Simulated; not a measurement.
Zr started on a Si site and a Si vacancy, 7.36 Å apart on the ideal sites in α-quartz SiO2, 71 atoms, charge 0

All numbers come from an electronic-structure code (PAW, plane waves, no spin–orbit coupling) at the single k point (¼, ¼, ¼) without its symmetry partners. The atoms were relaxed with PBEsol in a fixed cell; other functionals are single points on those atoms unless said otherwise. The valence top and gap of the host come from its small cell on a dense mesh, with the band extrema sought between the mesh points, lined up by the mean potential, PBEsol gap 5.72 eV, HSE06 gap 7.67 eV.

Relaxed structure:

```
Si Zr O
1.0
     9.90164    0.00000    0.00000
    -4.95082    8.57507    0.00000
     0.00000    0.00000   10.88588
Si Zr O
22 1 48
Direct
  0.23869 0.98373 0.16634
  0.22036 0.99218 0.67907
  0.23848 0.51431 0.15390
  0.24102 0.52706 0.68261
  0.73724 0.00692 0.16306
  0.73077 0.99711 0.67585
  0.73839 0.49489 0.16074
  0.72188 0.48195 0.65953
  0.00984 0.25945 0.31698
  0.00782 0.23849 0.83056
  0.99099 0.73226 0.33649
  0.98481 0.71442 0.83478
  0.51984 0.22055 0.32283
  0.49422 0.22795 0.82949
  0.49340 0.74915 0.33634
  0.49983 0.74845 0.85662
  0.27141 0.26158 0.00019
  0.25579 0.77240 0.50767
  0.76900 0.26891 0.99112
  0.77484 0.25940 0.49521
  0.76221 0.75796 0.00437
  0.74549 0.75128 0.50077
  0.28745 0.28900 0.50484
  0.22102 0.11825 0.09585
  0.18853 0.12767 0.62999
  0.22876 0.64380 0.06046
  0.19944 0.65224 0.62335
  0.70455 0.13298 0.09455
  0.71174 0.12991 0.60399
  0.69693 0.62339 0.10919
  0.68813 0.61016 0.59808
  0.37683 0.05812 0.26887
  0.35261 0.05954 0.78649
  0.35896 0.59736 0.26619
  0.35394 0.59349 0.80129
  0.87912 0.09580 0.25959
  0.87495 0.07545 0.77195
  0.86518 0.57068 0.27111
  0.84155 0.55708 0.77421
  0.46693 0.28999 0.43511
  0.43468 0.30301 0.93446
  0.41675 0.80104 0.44553
  0.45843 0.79997 0.99048
  0.94393 0.30048 0.44078
  0.93156 0.29685 0.93443
  0.90850 0.78911 0.43647
  0.92230 0.77584 0.94765
  0.15535 0.24078 0.36069
  0.13756 0.20895 0.89608
  0.12022 0.70350 0.40369
  0.12993 0.68596 0.87173
  0.65650 0.19310 0.37807
  0.63791 0.21238 0.88361
  0.61325 0.70059 0.39544
  0.63627 0.70819 0.89311
  0.06748 0.39821 0.21392
  0.08253 0.36920 0.72284
  0.07467 0.86852 0.23361
  0.05714 0.84780 0.72836
  0.58075 0.34629 0.21167
  0.55438 0.34293 0.70988
  0.58300 0.88870 0.23907
  0.57082 0.88465 0.75145
  0.29595 0.41450 0.07344
  0.32885 0.48595 0.57596
  0.27191 0.88521 0.05726
  0.28371 0.93702 0.56167
  0.80481 0.43403 0.05040
  0.79219 0.41752 0.55483
  0.79253 0.91996 0.06512
  0.77043 0.90392 0.57328
```

Chemical potentials μ are those of reference phases of the elements at zero temperature by the same functional (the usual solids, diamond for C, grey Sn, and the molecules H2, N2, O2, F2, Cl2, Br2 and S8).

```
functional  E(defect) − E(host) − Σ nμ + q·E_VBM (eV)  monopole (eV)  alignment (eV)  formation energy at E_F = VBM (eV)  moment (μB)             wall time, shared host
    PBEsol                                      15.79           0.00            0.00                               15.79          4.0  12 s on NVIDIA GB200 (relaxation)
```

Question: Estimate the formation energy and moment that HSE06 gives on these atoms.

Answer: 16.59 eV at E_F = VBM, moment 4.0 μB.

HSE06 one-electron levels near the gap (the ten most localised at most), from the host's valence top:

```
level (eV)  spin  filling  atoms sharing it  element of the atom with most weight
      0.05    up     1.00              14.1                                     O
      0.06  down     1.00              20.9                                     O
      0.13    up     1.00               8.4                                     O
      0.33  down     1.00               4.9                                     O
      0.44  down     1.00               3.6                                     O
      0.71  down     1.00               3.3                                     O
      3.10  down     0.00               2.1                                     O
      3.87  down     0.00               2.4                                     O
      4.20  down     0.00               2.1                                     O
      4.38  down     0.00               3.4                                     O
```

PBEsol tends to spread a hole over several anions where a hybrid would trap it on one, and single points on PBEsol atoms lack that distortion.

All elements are taken at their own reference at once; growth conditions shift these energies, within the limits that competing phases set.

One k point and a cell of this size can leave errors of several tenths of an eV in such numbers.
